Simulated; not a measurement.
**Cu27H5C4N slab: levels of theory**

Aim: for Cu27H5C4N slab, compare levels of theory; the runs are relaxing the atoms and single point.

Computed with an electronic-structure code (DFT PBE+D3(BJ), scalar-relativistic, plane waves, PAW, and further levels as typed in the inputs, unless a step's input says otherwise).

### 1 Starting point

It takes space group P1 (No. 1, triclinic). Conventional cell: a = 7.669 Å, b = 7.669 Å, c = 22.174 Å, α = 90.00°, β = 90.00°, γ = 120.00°. Cu (site symmetry 1) is surrounded by 9 Cu at 2.56 Å. Only part of the 37 independent sites is listed.

Coordinates:

```cif
data_structure
_symmetry_space_group_name_H-M 'P 1'
_symmetry_Int_Tables_number 1
_cell_length_a 7.6686
_cell_length_b 7.6686
_cell_length_c 22.1742
_cell_angle_alpha 90.000
_cell_angle_beta 90.000
_cell_angle_gamma 60.000
_cell_volume 1129.30
loop_
_atom_site_label
_atom_site_type_symbol
_atom_site_fract_x
_atom_site_fract_y
_atom_site_fract_z
_atom_site_occupancy
Cu1 Cu 0.11111 0.11111 0.40588 1
Cu2 Cu 0.44444 0.11111 0.40588 1
Cu3 Cu 0.77778 0.11111 0.40588 1
Cu4 Cu 0.11111 0.44444 0.40588 1
Cu5 Cu 0.44444 0.44444 0.40588 1
Cu6 Cu 0.77778 0.44444 0.40588 1
Cu7 Cu 0.11111 0.77778 0.40588 1
Cu8 Cu 0.44444 0.77778 0.40588 1
Cu9 Cu 0.77778 0.77778 0.40588 1
Cu10 Cu 0.88889 0.22222 0.50000 1
Cu11 Cu 0.22222 0.22222 0.50000 1
Cu12 Cu 0.55556 0.22222 0.50000 1
Cu13 Cu 0.88889 0.55556 0.50000 1
Cu14 Cu 0.22222 0.55556 0.50000 1
Cu15 Cu 0.55556 0.55556 0.50000 1
Cu16 Cu 0.88889 0.88889 0.50000 1
Cu17 Cu 0.22222 0.88889 0.50000 1
Cu18 Cu 0.55556 0.88889 0.50000 1
Cu19 Cu 0.00000 0.00000 0.59412 1
Cu20 Cu 0.33333 0.00000 0.59412 1
Cu21 Cu 0.66667 0.00000 0.59412 1
Cu22 Cu 0.00000 0.33333 0.59412 1
Cu23 Cu 0.33333 0.33333 0.59412 1
Cu24 Cu 0.66667 0.33333 0.59412 1
Cu25 Cu 0.00000 0.66667 0.59412 1
Cu26 Cu 0.33333 0.66667 0.59412 1
Cu27 Cu 0.66667 0.66667 0.59412 1
N1 N 0.67747 0.61186 0.71138 1
C1 C 0.46446 0.73775 0.71138 1
C2 C 0.37734 0.61186 0.71138 1
C3 C 0.53651 0.40816 0.71138 1
C4 C 0.72200 0.40816 0.71138 1
H1 H 0.78628 0.66211 0.71363 1
H2 H 0.38315 0.90037 0.71363 1
H3 H 0.21827 0.66211 0.71363 1
H4 H 0.51951 0.27659 0.71363 1
H5 H 0.87056 0.27659 0.71363 1
```

### 2 Relaxing the atoms: Cu27H5C4N slab, no spin

Contents of input.yaml:

```yaml
crystal:
  lattice:
    - [7.668573042, 0.0, 0.0]
    - [3.834286521, 6.6411790651, 0.0]
    - [0.0, 0.0, 22.1742424462]
  atoms:
    - { symbol: Cu, position: [0.1111111111, 0.1111111111, 0.4058763235] }
    - { symbol: Cu, position: [0.4444444444, 0.1111111111, 0.4058763235] }
    - { symbol: Cu, position: [0.7777777778, 0.1111111111, 0.4058763235] }
    - { symbol: Cu, position: [0.1111111111, 0.4444444444, 0.4058763235] }
    - { symbol: Cu, position: [0.4444444444, 0.4444444444, 0.4058763235] }
    - { symbol: Cu, position: [0.7777777778, 0.4444444444, 0.4058763235] }
    - { symbol: Cu, position: [0.1111111111, 0.7777777778, 0.4058763235] }
    - { symbol: Cu, position: [0.4444444444, 0.7777777778, 0.4058763235] }
    - { symbol: Cu, position: [0.7777777778, 0.7777777778, 0.4058763235] }
    - { symbol: Cu, position: [-0.1111111111, 0.2222222222, 0.5] }
    - { symbol: Cu, position: [0.2222222222, 0.2222222222, 0.5] }
    - { symbol: Cu, position: [0.5555555556, 0.2222222222, 0.5] }
    - { symbol: Cu, position: [-0.1111111111, 0.5555555556, 0.5] }
    - { symbol: Cu, position: [0.2222222222, 0.5555555556, 0.5] }
    - { symbol: Cu, position: [0.5555555556, 0.5555555556, 0.5] }
    - { symbol: Cu, position: [-0.1111111111, 0.8888888889, 0.5] }
    - { symbol: Cu, position: [0.2222222222, 0.8888888889, 0.5] }
    - { symbol: Cu, position: [0.5555555556, 0.8888888889, 0.5] }
    - { symbol: Cu, position: [0.0, 0.0, 0.5941236765] }
    - { symbol: Cu, position: [0.3333333333, 0.0, 0.5941236765] }
    - { symbol: Cu, position: [0.6666666667, 0.0, 0.5941236765] }
    - { symbol: Cu, position: [0.0, 0.3333333333, 0.5941236765] }
    - { symbol: Cu, position: [0.3333333333, 0.3333333333, 0.5941236765] }
    - { symbol: Cu, position: [0.6666666667, 0.3333333333, 0.5941236765] }
    - { symbol: Cu, position: [0.0, 0.6666666667, 0.5941236765] }
    - { symbol: Cu, position: [0.3333333333, 0.6666666667, 0.5941236765] }
    - { symbol: Cu, position: [0.6666666667, 0.6666666667, 0.5941236765] }
    - { symbol: "N", position: [0.6774688522, 0.6118573898, 0.7113768366] }
    - { symbol: C, position: [0.4644572741, 0.7377521186, 0.7113768366] }
    - { symbol: C, position: [0.3773404246, 0.6118573898, 0.7113768366] }
    - { symbol: C, position: [0.5365108288, 0.4081554398, 0.7113768366] }
    - { symbol: C, position: [0.7220003981, 0.4081554398, 0.7113768366] }
    - { symbol: H, position: [0.7862840261, 0.6621102667, 0.7136317051] }
    - { symbol: H, position: [0.3831464112, 0.9003738442, 0.7136317051] }
    - { symbol: H, position: [0.2182723738, 0.6621102667, 0.7136317051] }
    - { symbol: H, position: [0.5195122297, 0.2765917, 0.7136317051] }
    - { symbol: H, position: [0.8705627369, 0.2765917, 0.7136317051] }
scf:
  occupations: { method: gaussian, width: 0.1 }
output:
  forces: true
  write_density: true
  write_potential: true
  elf: true
  volumetric_format: npy
hamiltonian:
  xc: pbe
  dispersion: d3bj
kpoints:
  mp_grid: { grid: [4, 4, 1] }
efield:
  axis: 3
  dipole_correction: true
relax:
  f_tol: 0.01
  max_steps: 70
  constraints: [{ sites: [0, 1, 2, 3, 4, 5, 6, 7, 8] }]
  escape_saddle: false
```

Command:

```
> dft run input.yaml --threads 8 --pin off --max-ram 15360MiB --backend cpu --events-out ev --progress --plain --runs-dir out
```

Output:

```text
Warning: RAYON_NUM_THREADS=8 ignored (pool sized by the plan → 8); use --threads N
Engine: dft, x86_64-unknown-linux-gnu
Pseudopotentials: kind: paw
Pseudopotential: Cu, paw, valence charge 19, recommended cutoff 420 eV (normal), Cu.paw
Pseudopotential: N, paw, valence charge 5, recommended cutoff 420 eV (normal), N.paw
Pseudopotential: C, paw, valence charge 4, recommended cutoff 420 eV (normal), C.paw
Pseudopotential: H, paw, valence charge 1, recommended cutoff 420 eV (normal), H.paw
Functional definition: PBE
  parameter kappa = 0.804
  parameter beta = 0.06672455060314922
  exchange = pbe_x(kappa = kappa, mu = beta*pi^2/3)
  correlation = pbe_c(beta = beta)
Crystal: 37 atoms, lattice volume = 1129.298 Å³
Basis set: ecut = 420 eV, 22005 PW (Γ), exchange–correlation on 108×108×300 points (8 copies of the dense FFT grid, shifted against one another)
Bands: 324, of which v1, the nominal top of the filled ones, is band 270 counted from 1 (269 counted from 0)
Symmetry: 1 space group operations
Space group: P1 (ITA 1), of the structure as read, at distance tolerance 1.0e-4 Å
k-points: 10 of 16 (time reversal used)
Non-local potential: Cu, projectors of the file, l = 0: 3, l = 1: 2, l = 2: 3, l = 3: 1
Non-local potential: N, projectors of the file, l = 0: 2, l = 1: 2, l = 2: 1
Non-local potential: C, projectors of the file, l = 0: 2, l = 1: 2, l = 2: 1
Non-local potential: H, projectors of the file, l = 0: 2, l = 1: 1
PAW form: soft (Blöchl's): semilocal exchange-correlation on the pseudo side does not see the compensation charge
PAW one-centre angular grid: Cu, 590 points (default); XC on 64 Gauss nodes
PAW one-centre angular grid: N, 110 points (default); XC on 64 Gauss nodes
PAW one-centre angular grid: C, 110 points (default); XC on 64 Gauss nodes
PAW one-centre angular grid: H, 110 points (default); XC on 64 Gauss nodes
Initial density: superposition of atomic densities (neutral atoms: chi_scale 0, normalization atom), corrected by the library's trained network
Initial wavefunctions: pseudopotential atomic-orbital guess
Functional: x = pbe(κ = 0.804, μ = 0.2195149727645171), c = pbe(β = 0.06672455060314922)
SCF iter   1: F=—  HF=-180349.350408 eV  |F-HF|=—  |Δ(HF+E_count)|=         —  Δρ=3.68e-3  dr2=1.05e0  ethr=1.77e-3  p=0.428 e·Å  D=6.86e-2 V/Å  ΔV_dip=-1.52 eV  dr2_dipole=3.01e-1  V_vac-E_F(+/−)=3.39/4.91 eV  ⟨swp⟩=6.5  Hψ=12747  notcnv=0  defer=270
efield: sawtooth ramp at fractional position 0.0098 (placed from the atoms, in the widest stretch of the axis that holds none; the zero of the levels goes with the place), width 0.1000; the density the first Hamiltonian is built on has a dipole p = 0.428 e·Å; the dipole correction subtracts the counter field D = 6.86e-2 V/Å, which shifts the + side's vacuum level by -1.52 eV against the − side's; the planar-averaged density in the ramp window peaks in size at 7.7e-5 e/Å³
preconditioner: auto → LDOS  [metal: Δε(μ)=0.004 eV  Ē_g=7.856 eV  σ=0.100 eV  W_gap=0.02  n_scr=250 (ndim 8)  ℏωp=19.9 eV  f_vac=0.611  D(μ)=28.74/eV (n_scr^D=188)  β→1.0]
SCF iter   2: F=—  HF=-180349.344720 eV  |F-HF|=—  |Δ(HF+E_count)|=   5.69e-3  Δρ=5.57e-3  dr2=3.87e-1  ethr=1.96e-4  p=0.428 e·Å  D=6.85e-2 V/Å  ΔV_dip=-1.52 eV  dr2_dipole=4.87e-2  V_vac-E_F(+/−)=3.31/4.83 eV  ⟨swp⟩=2.0  Hψ=5406  notcnv=0  defer=454
SCF iter   3: F=—  HF=-180349.334953 eV  |F-HF|=—  |Δ(HF+E_count)|=   9.77e-3  Δρ=3.89e-3  dr2=1.87e-1  ethr=7.17e-5  p=0.415 e·Å  D=6.64e-2 V/Å  ΔV_dip=-1.47 eV  dr2_dipole=3.10e-2  V_vac-E_F(+/−)=3.32/4.80 eV  ⟨swp⟩=2.0  Hψ=4997  notcnv=0  defer=454
SCF iter   4: F=—  HF=-180349.311678 eV  |F-HF|=—  |Δ(HF+E_count)|=   2.33e-2  Δρ=2.36e-3  dr2=8.92e-2  ethr=3.47e-5  p=0.407 e·Å  D=6.53e-2 V/Å  ΔV_dip=-1.45 eV  dr2_dipole=1.41e-2  V_vac-E_F(+/−)=3.35/4.80 eV  ⟨swp⟩=2.0  Hψ=5034  notcnv=0  defer=454
[... 65 lines left out ...]
  atom  17  Cu    -0.00005683    -0.00010014     0.00006689
  atom  18  Cu     0.00006784     0.00005181    -0.00030969
  atom  19  Cu     0.00050954     0.00028812     0.00002385
  atom  20  Cu     0.00032717    -0.00015629     0.00013693
  atom  21  Cu     0.00048269     0.00047166     0.00022587
  atom  22  Cu     0.00002051     0.00050655     0.00016737
  atom  23  Cu     0.00094127     0.00066200     0.00034956
  atom  24  Cu     0.00039144     0.00068335     0.00019680
  atom  25  Cu     0.00059526     0.00026371    -0.00008344
  atom  26  Cu     0.00048595     0.00011210    -0.00008755
  atom  27  Cu     0.00004745    -0.00005156     0.00037429
  atom  28  N     -0.00116745     0.00094984    -0.00004078
  atom  29  C      0.00185981    -0.00012274    -0.00059749
  atom  30  C      0.00140112    -0.00281430     0.00096675
  atom  31  C     -0.00008772     0.00468260    -0.00153234
  atom  32  C     -0.00273246    -0.00155365     0.00130775
  atom  33  H     -0.00424200    -0.00111633    -0.00009184
  atom  34  H      0.00083480    -0.00316811    -0.00024953
  atom  35  H      0.00254310     0.00046030    -0.00001698
  atom  36  H      0.00175493     0.00147203    -0.00038288
  atom  37  H      0.00049686     0.00192388    -0.00014658
  max |Σ_I F_I| component: 1.21e-4 eV/Å
--- Band table (eV; the first three rows and the last of 10) ---
[... 4 lines left out ...]
--- Relaxed structure (25 steps of the walk, 24 accepted, 0 SCFs on fresh bases) ---
  F+E_penalty+E_count = -180349.76695975 eV   max|allowed force component| = 4.683e-3 eV/Å
  atoms:
    - { symbol: Cu, position: [0.11111111110000002, 0.1111111111, 0.4058763235] }
    - { symbol: Cu, position: [0.44444444439999997, 0.1111111111, 0.4058763235] }
    - { symbol: Cu, position: [0.7777777777999999, 0.1111111111, 0.4058763235] }
    - { symbol: Cu, position: [0.11111111110000002, 0.4444444444, 0.4058763235] }
    - { symbol: Cu, position: [0.4444444444000001, 0.4444444444, 0.4058763235] }
    - { symbol: Cu, position: [0.7777777778, 0.4444444444, 0.4058763235] }
    - { symbol: Cu, position: [0.11111111109999994, 0.7777777778000001, 0.4058763235] }
    - { symbol: Cu, position: [0.44444444439999986, 0.7777777778000001, 0.4058763235] }
    - { symbol: Cu, position: [0.7777777778, 0.7777777778000001, 0.4058763235] }
    - { symbol: Cu, position: [-0.11216890755947447, 0.2228588205303497, 0.49790622749250885] }
    - { symbol: Cu, position: [0.2220288007330214, 0.22198224862064989, 0.4972140136369912] }
    - { symbol: Cu, position: [0.5559501697563678, 0.22260747738342113, 0.4980220370047452] }
    - { symbol: Cu, position: [-0.11038245585396578, 0.5548008757628916, 0.49701023165228775] }
    - { symbol: Cu, position: [0.2226624740331662, 0.5559398507955036, 0.4980374818340197] }
    - { symbol: Cu, position: [0.5547152894137481, 0.5547140505417594, 0.49872006086007364] }
    - { symbol: Cu, position: [-0.11110909157531634, 0.8888202011763501, 0.4976280550371131] }
    - { symbol: Cu, position: [0.22289195354377345, 0.8878049172433453, 0.49790849152013683] }
    - { symbol: Cu, position: [0.5548481686099113, 0.8895655123416093, 0.497011052938625] }
    - { symbol: Cu, position: [-0.0005067180919167342, -0.0004909851598388304, 0.5893208468213987] }
    - { symbol: Cu, position: [0.3331867760522501, 0.0007942841913651571, 0.5891185103734625] }
    - { symbol: Cu, position: [0.6671111750014763, -0.0015459954984230143, 0.5895294893742724] }
    - { symbol: Cu, position: [0.0008807951825786642, 0.3330941583125268, 0.5891269158457846] }
    - { symbol: Cu, position: [0.33198989616707375, 0.3319163772191203, 0.5888840481918703] }
    - { symbol: Cu, position: [0.6681228648413758, 0.3307184737176874, 0.5910016604259674] }
    - { symbol: Cu, position: [-0.0014204461710912164, 0.6669585119907554, 0.5895443140534613] }
    - { symbol: Cu, position: [0.3307904119546565, 0.6681478646690602, 0.59103865183275] }
    - { symbol: Cu, position: [0.668741737958882, 0.6686404043735333, 0.5871728825161234] }
    - { symbol: N, position: [0.6342405582165149, 0.6240659719937555, 0.7160579026586618] }
    - { symbol: C, position: [0.42750783766628586, 0.7189009401237494, 0.7137052232162505] }
    - { symbol: C, position: [0.3736769763990452, 0.5706656004459882, 0.7121409629413528] }
    - { symbol: C, position: [0.5561176924347618, 0.3801509324545773, 0.7121190143805364] }
    - { symbol: C, position: [0.715071562451218, 0.41857735920505773, 0.7135818198464211] }
    - { symbol: H, position: [0.7148345245227077, 0.6948258342649515, 0.7092011860183755] }
    - { symbol: H, position: [0.3360171032476513, 0.8816365839852676, 0.714401329486928] }
    - { symbol: H, position: [0.22127531565322056, 0.5962276068647883, 0.7128550609003158] }
    - { symbol: H, position: [0.5694685328946101, 0.23257278506758475, 0.7127084800326947] }
    - { symbol: H, position: [0.8764294365597688, 0.3171739068030497, 0.714374097087129] }
```

Run time: 12 min. Hardware: 8 threads of Intel Xeon 6975P-C (Granite Rapids), shared host; peak memory 12 GiB.

Relaxation path:

| step | energy from step 1 (eV/cell) | largest force component (eV/Å) |
| --- | --- | --- |
| 1 | 0.0000 | 2.2022 |
| 2 | -0.3455 | 0.9873 |
| 3 | -0.4439 | 0.3963 |
| 4 | -0.4544 | 0.1952 |
| 5 | -0.4591 | 0.0824 |
| 6 | -0.4598 | 0.0174 |
| 7 | -0.4600 | 0.0106 |
| 8 | -0.4602 | 0.0193 |
| 9 | -0.4603 | 0.0151 |
| 10 | -0.4604 | 0.0060 |
| 11 | -0.4604 | 0.0060 |
| 12 | -0.4604 | 0.0040 |
| 13 | -0.4605 | 0.0125 |
| 14 | -0.4606 | 0.0253 |
| 15 | -0.4607 | 0.0248 |
| 16 | -0.4608 | 0.0157 |
| 17 | -0.4609 | 0.0168 |
| 18 | -0.4609 | 0.0192 |
| 19 | -0.4610 | 0.0182 |
| 20 | -0.4611 | 0.0118 |
| 21 | -0.4611 | 0.0085 |
| 22 | -0.4609 | 0.0406 |
| 23 | -0.4612 | 0.0140 |
| 24 | -0.4612 | 0.0114 |
| 25 | -0.4613 | 0.0047 |

Step 1 is the start. Step 22 was tried and not accepted.

The cell repeats along c, and a dipole correction in the vacuum removes the field between the copies.

Atoms 1, 2, 3, 4, 5, 6, 7, 8, 9, counted from 1, stay fixed.

Density in a lattice plane of the grid's cell (edges 7.67 and 7.67 Å, at 0.712 of the third edge), which holds N and C and H.

Ten even steps from ' ' (-0.01 e/Å³) to '@' (3.52 e/Å³):
```
                                                
              ::==..                            
              ..====::                          
              ..--++==::                        
              ..::==++==::..........            
            ....::++++++++++++++++++::          
        ..::::--==++++====**@@@@@@++::          
        ..==++++++++++--::::**@@@@**::          
          ..--==++++++--....::++%%++::          
              ..::--++++--....--++++::          
                  ..::==++==--==++++==::        
                    ..::==++++++**++++==::..    
                      ..--++++====--==++++--..  
                        ::==++--::....::--==::  
                        ..==++::..        ....  
                          ..--::                
                                                
                                                
                                                
                                                
```
Columns run along the first of these edges and rows up along the second, over one cell in 24 and 20 even steps from the bottom left corner. Atoms in the plane (fractional): N at (0.63, 0.62), C at (0.43, 0.72), C at (0.37, 0.57), C at (0.56, 0.38), C at (0.72, 0.42), H at (0.71, 0.69), H at (0.34, 0.88), H at (0.22, 0.60), H at (0.57, 0.23), H at (0.88, 0.32).

ELF in the same plane.

Values, 12 rows by 12 columns:
```
0.01 0.00 0.13 0.97 1.00 0.79 0.02 0.00 0.01 0.01 0.01 0.01
0.00 0.01 0.01 0.47 0.98 0.93 0.14 0.08 0.29 0.03 0.01 0.01
0.01 0.21 0.29 0.19 0.58 0.22 0.57 0.50 0.96 0.86 0.05 0.01
0.01 0.59 0.99 0.81 0.76 0.79 0.68 0.57 0.90 0.99 0.51 0.01
0.01 0.20 0.99 1.00 0.36 0.47 0.30 0.55 0.40 0.64 0.28 0.01
0.00 0.01 0.44 0.90 0.69 0.75 0.66 0.31 0.76 0.61 0.08 0.01
0.01 0.00 0.01 0.06 0.11 0.55 0.56 0.58 0.65 0.27 0.82 0.46
0.38 0.00 0.01 0.00 0.01 0.26 0.82 0.40 0.81 0.58 0.99 1.00
0.79 0.02 0.01 0.01 0.00 0.24 0.98 0.99 0.62 0.18 0.74 0.99
0.23 0.01 0.00 0.01 0.01 0.01 0.65 0.99 0.94 0.08 0.03 0.36
0.01 0.00 0.01 0.02 0.01 0.00 0.01 0.22 0.41 0.06 0.00 0.00
0.00 0.00 0.12 0.81 0.66 0.03 0.00 0.01 0.00 0.01 0.00 0.00
```
Columns run along the first of these edges and rows up along the second, over one cell in 12 and 12 even steps from the bottom left corner. Atoms in the plane (fractional): N at (0.63, 0.62), C at (0.43, 0.72), C at (0.37, 0.57), C at (0.56, 0.38), C at (0.72, 0.42), H at (0.71, 0.69), H at (0.34, 0.88), H at (0.22, 0.60), H at (0.57, 0.23), H at (0.88, 0.32).

Both are smooth fields of the valence electrons: close to the nuclei they are not physical.

The highest ELF values outside the cores: 1.00 at H; 0.93 on the C–C line, 0.7 Å from C; 0.91 on the N–C line, 0.6 Å from N.

### 3 Single point: PBE

It takes the final geometry of step 2.

Contents of input.yaml:

```yaml
crystal:
  lattice:
    - [7.668573042, 0.0, 0.0]
    - [3.834286521, 6.6411790651, 0.0]
    - [0.0, 0.0, 22.1742424462]
  atoms:
    - { symbol: Cu, position: [0.1111111111, 0.1111111111, 0.4058763235] }
    - { symbol: Cu, position: [0.4444444444, 0.1111111111, 0.4058763235] }
    - { symbol: Cu, position: [0.7777777778, 0.1111111111, 0.4058763235] }
    - { symbol: Cu, position: [0.1111111111, 0.4444444444, 0.4058763235] }
    - { symbol: Cu, position: [0.4444444444, 0.4444444444, 0.4058763235] }
    - { symbol: Cu, position: [0.7777777778, 0.4444444444, 0.4058763235] }
    - { symbol: Cu, position: [0.1111111111, 0.7777777778, 0.4058763235] }
    - { symbol: Cu, position: [0.4444444444, 0.7777777778, 0.4058763235] }
    - { symbol: Cu, position: [0.7777777778, 0.7777777778, 0.4058763235] }
    - { symbol: Cu, position: [-0.1121689076, 0.2228588205, 0.4979062275] }
    - { symbol: Cu, position: [0.2220288007, 0.2219822486, 0.4972140136] }
    - { symbol: Cu, position: [0.5559501698, 0.2226074774, 0.498022037] }
    - { symbol: Cu, position: [-0.1103824559, 0.5548008758, 0.4970102317] }
    - { symbol: Cu, position: [0.222662474, 0.5559398508, 0.4980374818] }
    - { symbol: Cu, position: [0.5547152894, 0.5547140505, 0.4987200609] }
    - { symbol: Cu, position: [-0.1111090916, 0.8888202012, 0.497628055] }
    - { symbol: Cu, position: [0.2228919535, 0.8878049172, 0.4979084915] }
    - { symbol: Cu, position: [0.5548481686, 0.8895655123, 0.4970110529] }
    - { symbol: Cu, position: [-0.0005067181, -0.0004909852, 0.5893208468] }
    - { symbol: Cu, position: [0.3331867761, 0.0007942842, 0.5891185104] }
    - { symbol: Cu, position: [0.667111175, -0.0015459955, 0.5895294894] }
    - { symbol: Cu, position: [0.0008807952, 0.3330941583, 0.5891269158] }
    - { symbol: Cu, position: [0.3319898962, 0.3319163772, 0.5888840482] }
    - { symbol: Cu, position: [0.6681228648, 0.3307184737, 0.5910016604] }
    - { symbol: Cu, position: [-0.0014204462, 0.666958512, 0.5895443141] }
    - { symbol: Cu, position: [0.330790412, 0.6681478647, 0.5910386518] }
    - { symbol: Cu, position: [0.668741738, 0.6686404044, 0.5871728825] }
    - { symbol: "N", position: [0.6342405582, 0.624065972, 0.7160579027] }
    - { symbol: C, position: [0.4275078377, 0.7189009401, 0.7137052232] }
    - { symbol: C, position: [0.3736769764, 0.5706656004, 0.7121409629] }
    - { symbol: C, position: [0.5561176924, 0.3801509325, 0.7121190144] }
    - { symbol: C, position: [0.7150715625, 0.4185773592, 0.7135818198] }
    - { symbol: H, position: [0.7148345245, 0.6948258343, 0.709201186] }
    - { symbol: H, position: [0.3360171032, 0.881636584, 0.7144013295] }
    - { symbol: H, position: [0.2212753157, 0.5962276069, 0.7128550609] }
    - { symbol: H, position: [0.5694685329, 0.2325727851, 0.71270848] }
    - { symbol: H, position: [0.8764294366, 0.3171739068, 0.7143740971] }
scf:
  occupations: { method: gaussian, width: 0.1 }
output:
  forces: true
hamiltonian:
  xc: pbe
kpoints:
  mp_grid: { grid: [4, 4, 1] }
efield:
  axis: 3
  dipole_correction: true
```

Command:

```
> dft run input.yaml --threads 8 --pin off --max-ram 15360MiB --backend cpu --events-out ev --progress --plain --runs-dir out
```

Output, cut to the lines that bear on the results:

```text
Warning: RAYON_NUM_THREADS=8 ignored (pool sized by the plan → 8); use --threads N
[...]
[... 6 set-up lines as earlier in the session ...]
[...]
Crystal: 37 atoms, lattice volume = 1129.298 Å³
Basis set: ecut = 420 eV, 22005 PW (Γ), exchange–correlation on 108×108×300 points (8 copies of the dense FFT grid, shifted against one another)
Bands: 307, of which v1, the nominal top of the filled ones, is band 270 counted from 1 (269 counted from 0)
[... 2 set-up lines as earlier in the session ...]
[...]
SCF converged after 15 iterations
Free energy (F): -180338.237542 eV
[...]
E sigma→0 (E₀):  -180338.165060 eV
Entropy (-TS):   -0.144964 eV (-3.918 meV/atom)
Fermi energy:    2.328687 eV
Dipole field:    D = 0.049579 V/Å  (p = 0.309419 e·Å, saw-weighted, corrected)
Work function:   Φ+ = 3.6645 eV   Φ− = 4.7638 eV
Levels:          The Fermi level and band energies are counted from a zero that moves with the ramp; work functions are not
[...]
--- Forces (eV/Å), atoms counted from 1 ---
  atom   1  Cu    -0.02242935    -0.01233318    -0.12551958
  atom   2  Cu     0.02721608     0.00223355    -0.17385927
  atom   3  Cu    -0.00645536     0.00542680    -0.14013443
  atom   4  Cu     0.01528601     0.02245128    -0.17264670
  atom   5  Cu    -0.01048552    -0.00615962    -0.10525791
  atom   6  Cu    -0.00282993    -0.00583515    -0.13021259
  atom   7  Cu     0.00128336    -0.00889065    -0.13993916
  atom   8  Cu    -0.00645196    -0.00010223    -0.12973809
[...]
```

It took 38 s on 8 threads of Intel Xeon 6975P-C (Granite Rapids), shared host; peak memory 10 GiB.

[end of part 1 of 2]
